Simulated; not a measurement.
**SnF4 (I4/mmm): zero-pressure volume and bulk modulus with r²SCAN + D4**

One table from this session's results is given with a row withheld; the runs are named, their logs left out.

Program: an electronic-structure code. Level of theory: DFT r²SCAN + D4, scalar-relativistic, plane waves, PAW. These are calculated values, not measurements.

2 further runs of the same task are left out: 1 that didn't finish, 1 set aside as unsound or not needed. Runs told in other sessions of the task aren't counted.

### Starting point

Symmetry: I4/mmm, No. 139, tetragonal system. The conventional cell has a = 4.103 Å, b = 4.103 Å, c = 7.727 Å, α = 90.00°, β = 90.00°, γ = 90.00°. Around Sn (site symmetry 4/mmm) lie 6 F at 1.90 to 2.05 Å. F (site symmetry mmm) is surrounded by 2 Sn at 2.05 Å. F (site symmetry 4mm) has 1 Sn at 1.90 Å in its first shell of neighbours.

Coordinates:

```xyz
5
Lattice="-2.0514 2.0514 3.8635 2.0514 -2.0514 3.8635 2.0514 2.0514 -3.8635" Properties=species:S:1:pos:R:3 pbc="T T T"
Sn    0.0000    0.0000    0.0000
F     0.0000    2.0514    0.0000
F     2.0514    0.0000    0.0000
F     0.0000    0.0000    1.9021
F     0.0000    0.0000    5.8249
```

An earlier run on this cell at PBE gave 4.03 GPa at 13.007 Å³/atom (8×8×8 mesh), mesh gap 3.27 eV. The cell is compressed at this level.

Set-up of the first run:

File input.yaml:

```yaml
crystal:
  lattice:
    - [-2.0514354442, 2.0514354442, 3.8634751332]
    - [2.0514354442, -2.0514354442, 3.8634751332]
    - [2.0514354442, 2.0514354442, -3.8634751332]
  atoms:
    - { symbol: Sn, position: [0.0, 0.0, 0.0] }
    - { symbol: F, position: [0.5, 0.0, 0.5] }
    - { symbol: F, position: [0.0, 0.5, 0.5] }
    - { symbol: F, position: [0.2461623059, 0.2461623059, 0.0] }
    - { symbol: F, position: [0.7538376941, 0.7538376941, 0.0] }
basis:
  ecutwfc: 500
  ecutrho_ratio: 4
kpoints:
  mp_grid: { grid: [8, 8, 8] }
hamiltonian:
  xc: r2scan
  dispersion: d4
scf:
  occupations: { method: gaussian, width: 0.05 }
output:
  forces: true
  stress: true
  eigenvalues: true
relax:
  f_tol: 0.02
  max_steps: 40
  cell: { stress_tol: 0.2, fix: [volume] }
```

Run with:

```sh
> dft run input.yaml --threads 4 --pin off --max-ram 8192MiB --backend cpu --events-out ev --progress --plain --runs-dir out
```

Among the steps run: At the given cell; Stepping to 12.955 Å³/atom; Stepping to 12.851 Å³/atom; Stepping to 12.873 Å³/atom; Volume × 0.98 of the new zero; Volume × 1.02 of the new zero; Volume × 0.96 of the new zero; Volume × 1.04 of the new zero.

One table of the session follows, with a row left open; its other results are not shown here.

It belongs to the step «Energy and pressure against volume». 

```
volume (Å³/atom)  energy (meV/atom)  pressure (GPa)
          12.358               2.96            1.96
          12.615                  ?               ?
          12.873               0.00           -0.03
          13.130               0.59           -0.70
          13.388               2.20           -1.27
```

Q: Estimate the row for volume (Å³/atom) = 12.615 from the others.

Worked estimate for «energy (meV/atom)». A straight line through the neighbours (12.358, 2.96) and (12.873, 0.00) gives 2.96 + (0.00 − 2.96) × (12.615 − 12.358) / (12.873 − 12.358) = 1.48; a parabola fitted to 3 rows on both sides gives 0.79.

The run gave: energy (meV/atom): 0.70; pressure (GPa): 0.89. In «energy (meV/atom)» the line misses by +0.78 and the parabola by +0.09.

Timing: 9 of the runs behind this (inputs of 5 atoms) took 12 to 18 s of wall time each (median 16 s), on 4 threads of Arm Neoverse V1. For example: PBE fixed-volume relaxation, 12 s. The hosts were shared, and the program was a development build.
